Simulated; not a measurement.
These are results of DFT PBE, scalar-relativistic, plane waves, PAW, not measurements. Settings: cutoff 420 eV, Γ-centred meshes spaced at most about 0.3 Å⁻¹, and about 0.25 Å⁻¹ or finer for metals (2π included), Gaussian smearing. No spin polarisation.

Each guess is relaxed in cell and atoms at zero pressure, on a coarse mesh first where it starts far from rest and then on a converged one. The steps can't lower the symmetry of the start, but it can rise. Energies are static (0 K, no zero-point motion).

Two unrelaxed guesses for Lu5F:

Guess 1.

```xyz
6
Lattice="-3.2654 3.2654 3.6491 3.2654 -3.2654 3.6491 3.2654 3.2654 -3.6491" Properties=species:S:1:pos:R:3 pbc="T T T"
Lu    1.3810    1.3810    0.0000
Lu    1.8844    1.8844    3.6491
Lu    1.8844   -1.8844    3.6491
Lu   -1.8844    1.8844    3.6491
Lu    0.0000    0.0000    3.6491
F     0.0000    0.0000    0.0000
```

Guess 2.

```xyz
6
Lattice="5.8058 0.0000 0.0000 -2.9029 5.0280 0.0000 0.0000 0.0000 4.5532" Properties=species:S:1:pos:R:3 pbc="T T T"
Lu   -1.4514    2.5140    2.2766
Lu    0.0000    3.3520    0.0000
Lu    2.9029    1.6760    0.0000
Lu    2.9029    0.0000    2.2766
Lu    1.4514    2.5140    2.2766
F     0.0000    0.0000    0.0000
```

Question: Do they relax into the same structure? If not, which is lower?

Answer: No. Guess 1 ends lower, by 0.46 eV/atom. Guess 1: I4/mmm at 25.9 Å³/atom → I4/mmm at 30.5 Å³/atom; Guess 2: P6/mmm at 22.2 Å³/atom → P6/mmm at 32.9 Å³/atom. Counting Lu atoms around F (those within 1.25 times the shortest such distance or 1.15 times the sum of covalent radii, 1.27 where that leaves under three; a plus sign parts nearer from farther groups; the shortest distance is added where it exceeds 1.18 times the sum of covalent radii), the end of guess 1 has F 4 and the end of guess 2 has F 6+12 from 3.6 Å. End of guess 1. Conventional cell: a = 7.836 Å, c = 5.954 Å. Lu on a site of symmetry m2m is surrounded by 1 F at 2.37 Å, 5 Lu at 3.08–3.35 Å and 2 Lu at 3.80 Å; Lu on a site of symmetry 4/mmm has 2 F at 2.98 Å, 4 Lu at 3.17 Å and 8 Lu at 3.80 Å; F is surrounded by 4 Lu at 2.37 Å and 2 Lu at 2.98 Å. End of guess 2. Conventional cell: a = 6.227 Å, c = 5.882 Å. Lu on a site of symmetry mmm has 4 Lu at 3.11 Å and 4 Lu at 3.45 Å; Lu on a site of symmetry -6m2 has 9 Lu at 3.45–3.60 Å and 3 F at 3.60 Å; around F lie 6 Lu at 3.60 Å (long against the sum of covalent radii).

Ends held by symmetry can be saddle points. Neither end is the lowest form computed: that has space group P-62m (No. 189) and lies 109 meV/atom below the better end. Some structure types and database cells were kept out of the candidates from the start, so a known form may be missing.
